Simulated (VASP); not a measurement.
# GaAs(110): relaxation, ionisation energy and affinity, part 2 of 4

Where do the bulk band edges lie against the vacuum outside GaAs(110)? The crystal is strained by -1 % in the plane, against this functional's own lattice.

VASP 6.6.1, plane waves and PAW; the level of theory is named at each step.

So far. Step 2 (Relaxing the bulk crystal): The run ended after 3 ionic steps, 0.034 eV below its first step, once forces and stress met EDIFFG = -0.02. Step 3 (Relax the host again, on a new basis): The start already met the threshold, so nothing moved. The relaxed cell has a = 5.761 Å (conventional setting).

## Step 4: Band edges of the bulk

Level of this step: PBE; plane waves and PAW (Ga, As) (VASP).

A static run of the unstrained bulk, for comparison; the line-up uses the strained bulk below.

File INCAR:

```
SYSTEM = GaAs
PREC = Normal
ENCUT = 320
EDIFF = 1E-06
NELM = 120
ISMEAR = 0
SIGMA = 0.03
LREAL = .FALSE.
ALGO = Normal
GGA = PE
NBANDS = 10
LORBIT = 11
LWAVE = .FALSE.
LCHARG = .FALSE.
KPAR = 4
```

File POSCAR:

```
GaAs
1.0
    0.0000000000      2.8803663672      2.8803663672
    2.8803663672      0.0000000000      2.8803663672
    2.8803663672      2.8803663672      0.0000000000
Ga As
1 1
Direct
    0.0000000000      0.0000000000      0.0000000000
    0.2500000000      0.2500000000      0.2500000000
```

File KPOINTS:

```
Automatic mesh
0
Gamma
13 13 13
0 0 0
```

Potentials, in the order of the species: Ga and As (PBE family, release 64).

Started as:

```console
$ mpirun -np 4 vasp_std
```

What it wrote:

```text
[... set-up lines as in an earlier step ...]
 entering main loop
       N       E                     dE             d eps       ncg     rms          rms(c)
DAV:   1     0.112922502897E+02    0.11292E+02   -0.26504E+03  1680   0.467E+02
DAV:   2    -0.783932380233E+01   -0.19132E+02   -0.18522E+02  2280   0.791E+01
DAV:   3    -0.844299829355E+01   -0.60367E+00   -0.60308E+00  2064   0.146E+01
DAV:   4    -0.844546250327E+01   -0.24642E-02   -0.24640E-02  2022   0.107E+00
DAV:   5    -0.844547065502E+01   -0.81517E-05   -0.81516E-05  2058   0.608E-02    0.358E+00
DAV:   6    -0.831396342107E+01    0.13151E+00   -0.23901E-01  1798   0.188E+00    0.210E+00
DAV:   7    -0.828681870862E+01    0.27145E-01   -0.11641E-01  1920   0.150E+00    0.581E-01
DAV:   8    -0.828654218191E+01    0.27653E-03   -0.10319E-02  1818   0.494E-01    0.931E-02
DAV:   9    -0.828678945346E+01   -0.24727E-03   -0.56681E-04  2046   0.143E-01    0.522E-02
DAV:  10    -0.828688484579E+01   -0.95392E-04   -0.12937E-04  1838   0.679E-02    0.898E-03
DAV:  11    -0.828688988961E+01   -0.50438E-05   -0.13160E-05  2110   0.173E-02    0.660E-03
DAV:  12    -0.828689030406E+01   -0.41446E-06   -0.19825E-06  1808   0.727E-03
   1 F= -.82868903E+01 E0= -.82868903E+01  d E =-.258681E-07
```

Wall time 6.2 s (4 MPI ranks of AMD EPYC 7R43, shared host); peak memory 0.39 GiB; 21 s of CPU time.

OUTCAR, selected parts (step 4):

```text
The static configuration has the point symmetry T_d .

 Found     84 irreducible k-points:

   k-points           NKPTS =     84   k-points in BZ     NKDIM =     84   number of bands    NBANDS=     10

   dimension x,y,z NGX =    18 NGY =   18 NGZ =   18
   dimension x,y,z NGXF=    36 NGYF=   36 NGZF=   36

   ENCUT  =  320.0 eV  23.52 Ry    4.85 a.u.   5.94  5.94  5.94*2*pi/ulx,y,z

   NELECT =       8.0000    total number of electrons

 E-fermi :   2.3778

 k-point     1 :       0.0000    0.0000    0.0000
  band No.  band energies     occupation
      1     -10.0189      2.00000
      2       2.2958      1.99989
      3       2.2958      1.99989
      4       2.2958      1.99989
      5       2.4538      0.00034
      6       6.0411      0.00000
      7       6.0411      0.00000
      8       6.0411      0.00000
      9       9.7375      0.00000
    ...

 k-point     2 :       0.0769    0.0000    0.0000
  band No.  band energies     occupation
      1      -9.9592      2.00000
      2       1.1252      2.00000
      3       2.2074      2.00000
      4       2.2074      2.00000
      5       3.3476      0.00000
      6       6.1385      0.00000
      7       6.1756      0.00000
      8       6.1756      0.00000
      9      10.1244      0.00000
    ...

  Total        0.0193810      0.0193810      0.0193810      0.0000000      0.0000000     -0.0000000
  in kB        0.6497000      0.6497000      0.6497000      0.0000000      0.0000000     -0.0000000
  external PRESSURE =       0.6497000 kB  Pullay stress =       0.0000000 kB

  energy-cutoff  :      320.00
  volume of cell :       47.79
      direct lattice vectors                 reciprocal lattice vectors
     0.000000000  2.880366367  2.880366367    -0.173589029  0.173589029  0.173589029
     2.880366367  0.000000000  2.880366367     0.173589029 -0.173589029  0.173589029
     2.880366367  2.880366367  0.000000000     0.173589029  0.173589029 -0.173589029

 POSITION                                       TOTAL-FORCE (eV/Angst)
 -----------------------------------------------------------------------------------
      0.00000      0.00000      0.00000        -0.000000      0.000000      0.000000
      1.44018      1.44018      1.44018         0.000000     -0.000000     -0.000000
 -----------------------------------------------------------------------------------
    total drift:                               -0.000000     -0.000000     -0.000000

  FREE ENERGIE OF THE ION-ELECTRON SYSTEM (eV)
  ---------------------------------------------------
  free  energy   TOTEN  =        -8.2868903041 eV

  energy  without entropy=       -8.2868902782  energy(sigma->0) =       -8.28689029

 total charge
# of ion       s       p       d       tot
------------------------------------------
    1        1.086   1.120   0.123   2.328
    2        1.217   1.561   0.025   2.803
--------------------------------------------------
tot          2.302   2.681   0.148   5.131

[... 3 parts as in an earlier step ...]

[... 6 further parts left out ...]
```

The gap is read on the k-mesh alone, so it is an upper bound where the band edges lie off the mesh.

This step gave:

- free energy (TOTEN): -8.287 eV
- Fermi energy: 2.378 eV
- metallic: no
- gap on the k-mesh: 0.1580 eV
- least direct gap on the k-mesh: 0.1580 eV

## Step 5: Relax the strained bulk along the normal

This step: PBE; plane waves and PAW (Ga, As); invented cell (VASP 6.6.1).

System of this step: GaAs. It takes space group Imm2 (No. 44, orthorhombic). The conventional cell has a = 4.033 Å, b = 4.073 Å, c = 5.703 Å, α = 90.00°, β = 90.00°, γ = 90.00°. Nearest to Ga lie 4 As at 2.47 to 2.49 Å. Nearest to As lie 4 Ga at 2.47 to 2.49 Å. Farther neighbours are not listed.

With the plane strained, the crystal finds a new spacing along the normal.

File INCAR:

```
SYSTEM = GaAs
PREC = Accurate
ENCUT = 420
EDIFF = 1E-06
NELM = 120
ISMEAR = 0
SIGMA = 0.03
LREAL = .FALSE.
ALGO = Normal
GGA = PE
NBANDS = 14
LORBIT = 11
LWAVE = .FALSE.
LCHARG = .FALSE.
KPAR = 4
IBRION = 2
NSW = 30
ISIF = 3
EDIFFG = -0.01
POTIM = 0.4
LATTICE_CONSTRAINTS = .FALSE. .FALSE. .TRUE.
```

File POSCAR:

```
GaAs
1.0
    4.0327186493      0.0000000000      0.0000000000
    0.0000000000      5.7031254071      0.0000000000
    0.0000000000      0.0000000000      4.0734531811
Ga As
2 2
Direct
    0.0000000000      0.0000000000      0.0000000000
    0.5000000000      0.5000000000      0.5000000000
    0.0000000000      0.7500000000      0.5000000000
    0.5000000000      0.2500000000      0.0000000000
```

File KPOINTS:

```
Automatic mesh
0
Gamma
7 5 7
0 0 0
```

Started as:

```console
$ mpirun -np 4 vasp_std
```

What it wrote:

```text
[banner, memory and clock lines left out]
running    4 mpi-ranks, on    1 nodes
 distrk:  each k-point on    1 cores,    4 groups
 distr:  one band on    1 cores,    1 groups

 POSCAR found type information on POSCAR GaAs
 POSCAR found :  2 types and       4 ions
 LDA part: xc-table for (Slater+PW92), standard interpolation
 POSCAR, INCAR and KPOINTS ok, starting setup
 FFT: planning ... GRIDC
 FFT: planning ... GRID_SOFT
 FFT: planning ... GRID
 WAVECAR not read
 entering main loop
       N       E                     dE             d eps       ncg     rms          rms(c)
DAV:   1     0.448325513878E+02    0.44833E+02   -0.54107E+03  1344   0.806E+02
DAV:   2    -0.134839121076E+02   -0.58316E+02   -0.53869E+02  1774   0.132E+02
DAV:   3    -0.168536894035E+02   -0.33698E+01   -0.33462E+01  1746   0.331E+01
DAV:   4    -0.168870662069E+02   -0.33377E-01   -0.33364E-01  1524   0.374E+00
DAV:   5    -0.168873781484E+02   -0.31194E-03   -0.31190E-03  1722   0.367E-01    0.520E+00
DAV:   6    -0.166147669236E+02    0.27261E+00   -0.28766E-01  1506   0.271E+00    0.305E+00
DAV:   7    -0.165561036977E+02    0.58663E-01   -0.19215E-01  1644   0.222E+00    0.730E-01
DAV:   8    -0.165549493862E+02    0.11543E-02   -0.15324E-02  1428   0.712E-01    0.127E-01
DAV:   9    -0.165555447682E+02   -0.59538E-03   -0.11950E-03  1680   0.234E-01    0.625E-02
DAV:  10    -0.165556742390E+02   -0.12947E-03   -0.13490E-04  1584   0.730E-02    0.134E-02
DAV:  11    -0.165556959726E+02   -0.21734E-04   -0.36926E-05  1614   0.355E-02    0.102E-02
DAV:  12    -0.165556967216E+02   -0.74892E-06   -0.22956E-06  1418   0.963E-03
   1 F= -.16555697E+02 E0= -.16555697E+02  d E =-.165557E+02
 curvature:   0.00 expect dE= 0.000E+00 dE for cont linesearch  0.000E+00
 trial: gam= 0.00000 g(F)=  0.820E-03 g(S)=  0.112E-02 ort = 0.000E+00 (trialstep = 0.100E+01)
 search vector abs. value=  0.194E-02
 bond charge predicted
       N       E                     dE             d eps       ncg     rms          rms(c)
DAV:   1    -0.165576586095E+02   -0.19626E-02   -0.19853E-02  1542   0.777E-01    0.960E-02
DAV:   2    -0.165572957069E+02    0.36290E-03   -0.84980E-04  1596   0.163E-01    0.554E-02
DAV:   3    -0.165571365822E+02    0.15912E-03   -0.41897E-04  1644   0.106E-01    0.144E-02
DAV:   4    -0.165571343247E+02    0.22575E-05   -0.30955E-05  1542   0.325E-02    0.111E-02
DAV:   5    -0.165571323314E+02    0.19933E-05   -0.46862E-06  1602   0.112E-02    0.414E-03
DAV:   6    -0.165571325134E+02   -0.18196E-06   -0.33385E-07   792   0.342E-03
   2 F= -.16557133E+02 E0= -.16557133E+02  d E =-.143579E-02
[...]
3 F= -.16557577E+02 E0= -.16557577E+02  d E =-.188058E-02
[...]
4 F= -.16557603E+02 E0= -.16557603E+02  d E =-.190633E-02
 curvature:  -1.01 expect dE=-0.699E-04 dE for cont linesearch -0.139E-07
 trial: gam= 0.03843 g(F)=  0.391E-04 g(S)=  0.303E-04 ort =-0.517E-05 (trialstep = 0.120E+01)
 search vector abs. value=  0.719E-04
 bond charge predicted
       N       E                     dE             d eps       ncg     rms          rms(c)
DAV:   1    -0.165576368185E+02   -0.33842E-04   -0.15650E-03  1434   0.225E-01    0.193E-02
DAV:   2    -0.165576406665E+02   -0.38480E-05   -0.10203E-04  1590   0.563E-02    0.100E-02
DAV:   3    -0.165576382497E+02    0.24167E-05   -0.44766E-06  1596   0.121E-02    0.357E-03
DAV:   4    -0.165576382665E+02   -0.16800E-07   -0.11033E-06   798   0.611E-03
   5 F= -.16557638E+02 E0= -.16557638E+02  d E =-.352178E-04
 trial-energy change:   -0.000035  1 .order   -0.000034   -0.000083    0.000014
 step:   1.0238(harm=  1.0238)  dis= 0.00074  next Energy=   -16.557638 (dE=-0.354E-04)
 reached required accuracy - stopping structural energy minimisation
```

The job ended after 45 s (4 MPI ranks; peak memory 0.71 GiB; 2.8 min of CPU time).

Parts of OUTCAR (step 5):

```text
   k-points           NKPTS =     48   k-points in BZ     NKDIM =     48   number of bands    NBANDS=     14

   ENCUT  =  420.0 eV  30.87 Ry    5.56 a.u.   6.74  9.53  6.81*2*pi/ulx,y,z

   NELECT =      16.0000    total number of electrons

 E-fermi :   2.5602

 k-point     1 :       0.0000    0.0000    0.0000
  band No.  band energies     occupation
    ...
      4      -0.2323      2.00000
      5      -0.0557      2.00000
      6       2.3353      2.00000
      7       2.4286      2.00000
      8       2.4526      2.00000
      9       2.6679      0.00000
     10       3.8502      0.00000
     11       4.1300      0.00000
     12       6.0848      0.00000
     13       6.1499      0.00000
    ...

  Total        0.9687843      0.6879520      0.0085674      0.0000000      0.0000000      0.0000000
  in kB       16.4679190     11.6941793      0.1456334      0.0000000      0.0000000      0.0000000
  external PRESSURE =       9.4359106 kB  Pullay stress =       0.0000000 kB

 POSITION                                       TOTAL-FORCE (eV/Angst)
 -----------------------------------------------------------------------------------
      4.03272      5.69664      0.00000         0.000000      0.002874      0.000000
      2.01636      2.84508      2.04908        -0.000000      0.002874      0.000000
      0.00000      4.28383      2.04908        -0.000000     -0.002874     -0.000000
      2.01636      1.43226      0.00000        -0.000000     -0.002874     -0.000000
 -----------------------------------------------------------------------------------
    total drift:                                0.000000      0.000039     -0.000001

  FREE ENERGIE OF THE ION-ELECTRON SYSTEM (eV)
  ---------------------------------------------------
  free  energy   TOTEN  =       -16.5576382665 eV

  energy  without entropy=      -16.5576382662  energy(sigma->0) =      -16.55763827

[... 1 part as in an earlier step ...]

[... 15 further parts left out ...]
```

CONTCAR:

```
GaAs
   1.00000000000000
     4.0327186492999996    0.0000000000000000    0.0000000000000000
     0.0000000000000000    5.7031254070999999    0.0000000000000000
     0.0000000000000000    0.0000000000000000    4.0981523944027325
  Ga              As
     2     2
Direct
     1.0000000000000000    0.9988634799041972    0.0000000000000000
     0.5000000000000000    0.4988634799041971    0.5000000000000000
     0.0000000000000000    0.7511365200958028    0.5000000000000000
     0.5000000000000000    0.2511365200958029    0.0000000000000000
```

The run keeps the 4 symmetry operations of its start, so it cannot find a distortion of lower symmetry.

Relaxation path:

| step | energy less that of the first step (eV) | largest force (eV/Å) | pressure (GPa) | volume (Å³) |
| --- | --- | --- | --- | --- |
| 1 | 0.0000 | 0.0729 | 1.36 | 93.69 |
| 2 | -0.0014 | 0.0444 | 1.13 | 93.99 |
| 3 | -0.0019 | 0.0097 | 0.87 | 94.37 |
| 4 | -0.0019 | 0.0159 | 0.91 | 94.30 |
| 5 | -0.0019 | 0.0029 | 0.94 | 94.25 |

| cell as run | before | after | change |
| --- | --- | --- | --- |
| a (Å) | 4.033 | 4.033 | +0.0 % |
| b (Å) | 5.703 | 5.703 | +0.0 % |
| c (Å) | 4.073 | 4.098 | +0.6 % |
| volume (Å³/atom) | 23.42 | 23.56 | +0.6 % |

Final coordinates:

```xyz
4
Lattice="4.0327 0.0000 0.0000 0.0000 5.7031 0.0000 0.0000 0.0000 4.0982" Properties=species:S:1:pos:R:3 pbc="T T T"
Ga    0.0000   -0.0065    0.0000
Ga    2.0164    2.8451    2.0491
As    0.0000    4.2838    2.0491
As    2.0164    1.4323    0.0000
```

Numbers from this step:

```yaml
electronic_cycles: 32
electrons: 16
free_energy_toten: -16.56 eV
fermi_energy: 2.560 eV
gap_on_the_k_mesh: 0.2153 eV
```

The run ended after 5 ionic steps, 0.002 eV below its first step, once forces and stress met EDIFFG = -0.01.

No direct gap is given, since this cell folds other wave vectors onto the zone centre.

## Step 6: Band edges of the strained bulk

The strained bulk gives the band edges and core potentials for the line-up.

File INCAR:

```
SYSTEM = GaAs
PREC = Normal
ENCUT = 320
EDIFF = 1E-06
NELM = 120
ISMEAR = 0
SIGMA = 0.03
LREAL = .FALSE.
ALGO = Normal
GGA = PE
NBANDS = 14
LORBIT = 11
LWAVE = .FALSE.
LCHARG = .FALSE.
KPAR = 4
```

File POSCAR:

```
GaAs
1.0
    4.0327186493      0.0000000000      0.0000000000
    0.0000000000      5.7031254071      0.0000000000
    0.0000000000      0.0000000000      4.0981523944
Ga As
2 2
Direct
    0.0000000000      0.9988634799      0.0000000000
    0.5000000000      0.4988634799      0.5000000000
    0.0000000000      0.7511365201      0.5000000000
    0.5000000000      0.2511365201      0.0000000000
```

File KPOINTS:

```
Automatic mesh
0
Gamma
11 8 11
0 0 0
```

Started as:

```console
$ mpirun -np 4 vasp_std
```

What it wrote:

```text
[... set-up lines as in an earlier step ...]
 entering main loop
       N       E                     dE             d eps       ncg     rms          rms(c)
DAV:   1     0.369909361152E+02    0.36991E+02   -0.46181E+03  5040   0.653E+02
DAV:   2    -0.140850538320E+02   -0.51076E+02   -0.47158E+02  6874   0.120E+02
DAV:   3    -0.168658739550E+02   -0.27808E+01   -0.27637E+01  6612   0.292E+01
DAV:   4    -0.168906493981E+02   -0.24775E-01   -0.24770E-01  5634   0.319E+00
DAV:   5    -0.168908876281E+02   -0.23823E-03   -0.23821E-03  6630   0.305E-01    0.517E+00
DAV:   6    -0.166221596989E+02    0.26873E+00   -0.28746E-01  5586   0.269E+00    0.303E+00
DAV:   7    -0.165652158881E+02    0.56944E-01   -0.18887E-01  6264   0.219E+00    0.732E-01
DAV:   8    -0.165640664036E+02    0.11495E-02   -0.15160E-02  5328   0.703E-01    0.126E-01
DAV:   9    -0.165646533701E+02   -0.58697E-03   -0.11865E-03  6264   0.232E-01    0.622E-02
DAV:  10    -0.165647853645E+02   -0.13199E-03   -0.13763E-04  5838   0.730E-02    0.135E-02
DAV:  11    -0.165648069236E+02   -0.21559E-04   -0.36400E-05  6132   0.350E-02    0.100E-02
DAV:  12    -0.165648077083E+02   -0.78476E-06   -0.23365E-06  5222   0.961E-03
   1 F= -.16564808E+02 E0= -.16564808E+02  d E =-.796336E-10
```

Run time: 17 s. Hardware: 4 MPI ranks; peak memory 0.74 GiB.

OUTCAR, selected parts (step 6):

```text
   k-points           NKPTS =    180   k-points in BZ     NKDIM =    180   number of bands    NBANDS=     14

   ENCUT  =  320.0 eV  23.52 Ry    4.85 a.u.   5.88  8.32  5.98*2*pi/ulx,y,z

   NELECT =      16.0000    total number of electrons

 E-fermi :   2.5590

 k-point     1 :       0.0000    0.0000    0.0000
  band No.  band energies     occupation
    ...
      4      -0.2336      2.00000
      5      -0.0571      2.00000
      6       2.3334      2.00000
      7       2.4272      2.00000
      8       2.4506      2.00000
      9       2.6669      0.00000
     10       3.8492      0.00000
     11       4.1289      0.00000
     12       6.0847      0.00000
     13       6.1495      0.00000
    ...

  Total        0.9699111      0.7436686      0.0117828      0.0000000      0.0000000      0.0000000
  in kB       16.4870730     12.6412813      0.2002898      0.0000000      0.0000000      0.0000000
  external PRESSURE =       9.7762147 kB  Pullay stress =       0.0000000 kB

 POSITION                                       TOTAL-FORCE (eV/Angst)
 -----------------------------------------------------------------------------------
      0.00000      5.69664      0.00000         0.000000      0.002754     -0.000000
      2.01636      2.84508      2.04908         0.000000      0.002754     -0.000000
      0.00000      4.28383      2.04908         0.000000     -0.002754      0.000000
      2.01636      1.43226      0.00000         0.000000     -0.002754      0.000000
 -----------------------------------------------------------------------------------
    total drift:                                0.000000     -0.000173     -0.000001

  FREE ENERGIE OF THE ION-ELECTRON SYSTEM (eV)
  ---------------------------------------------------
  free  energy   TOTEN  =       -16.5648077083 eV

  energy  without entropy=      -16.5648077082  energy(sigma->0) =      -16.56480771

[... 1 part as in an earlier step ...]

[... 14 further parts left out ...]
```

Numbers from this step:

- electronic cycles: 12
- Fermi energy: 2.559 eV
- gap on the k-mesh: 0.2163 eV

No direct gap is given, since this cell folds other wave vectors onto the zone centre.

(Continued in part 3 of 4.)

[Lines on the potential files, build, host, timing and source positions are cut from VASP's logs without a mark.]

[Logs are printed without paths, hosts, clocks, repeated set-up lines and the standing remarks that a program may print on its own settings, such as how far it seeks lower states.]

[Hosts, paths, dates, database ids (printed as entryN), source tags and the programs' standing remarks are cut or masked in the printed files.]

[Runs that stopped without an error message from VASP are left out.]

[In band tables of VASP the shares of atoms and orbitals are scaled to a sum of 1 inside the atoms' spheres.]
